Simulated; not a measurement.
Theory: DFT PBE, scalar-relativistic, plane waves, PAW. All cells share a 420 eV cutoff and Γ-centred k meshes spaced at most about 0.3 Å⁻¹ (about 0.25 or finer for metals, 2π included). No spin polarisation.

All energies are static (0 K, no zero-point motion).

Two relaxed structures of Ga2Ge2O3:

A.

```xyz
7
Lattice="3.0141 0.0000 0.0000 -1.5070 2.6103 0.0000 0.0000 0.0000 14.7130" Properties=species:S:1:pos:R:3 pbc="T T T"
Ga    0.0000    1.7402    1.4166
Ga    1.5070    0.8701   13.2964
Ge    1.5070    0.8701    6.2305
Ge    0.0000    1.7402    8.4825
O     1.5070    0.8701    2.1705
O     0.0000    1.7402   12.5425
O     0.0000    0.0000    0.0000
```

B.

```xyz
14
Lattice="-4.3155 4.3155 4.3155 4.3155 -4.3155 4.3155 4.3155 4.3155 -4.3155" Properties=species:S:1:pos:R:3 pbc="T T T"
Ga   -2.1449    2.1706    2.1449
Ga    2.1449   -2.1449    2.1706
Ga    2.1706    2.1449   -2.1449
Ga    2.1449    2.1449    2.1449
Ge    0.4712    0.4712    0.4712
Ge    3.8443    0.4712   -0.4712
Ge   -0.4712    3.8443    0.4712
Ge    0.4712   -0.4712    3.8443
O     0.0000    2.1578    1.3405
O     4.3155    2.1578   -1.3405
O    -1.3405    4.3155    2.1578
O     1.3405    0.0000    2.1578
O     2.1578   -1.3405    4.3155
O     2.1578    1.3405    0.0000
```

Question: Which form is favoured at zero pressure, and by what margin per atom?

Answer: A is lower, by 164 meV/atom. A has space group P-3m1 (No. 164), 16.5 Å³/atom and no gap on its mesh; B has space group I2_13 (No. 199), 23.0 Å³/atom and a gap of 1.79 eV. Counting O atoms around Ga and Ge (those within 1.25 times the shortest such distance or 1.15 times the sum of covalent radii; a plus sign parts nearer from farther groups; the shortest distance is added where it is long for a bond), A has Ga 3+3, Ge 1+6 from 4.1 Å and B has Ga 3 from 2.3 Å, Ge 3. Both come from invented guesses.

Weakly bound directions are ill-defined at this level, which has no dispersion term (P-3m1), and this can change margins and order among such cells. Kohn–Sham gaps at this level usually fall short of measured ones. Cells relaxed within their symmetry can be saddle points.
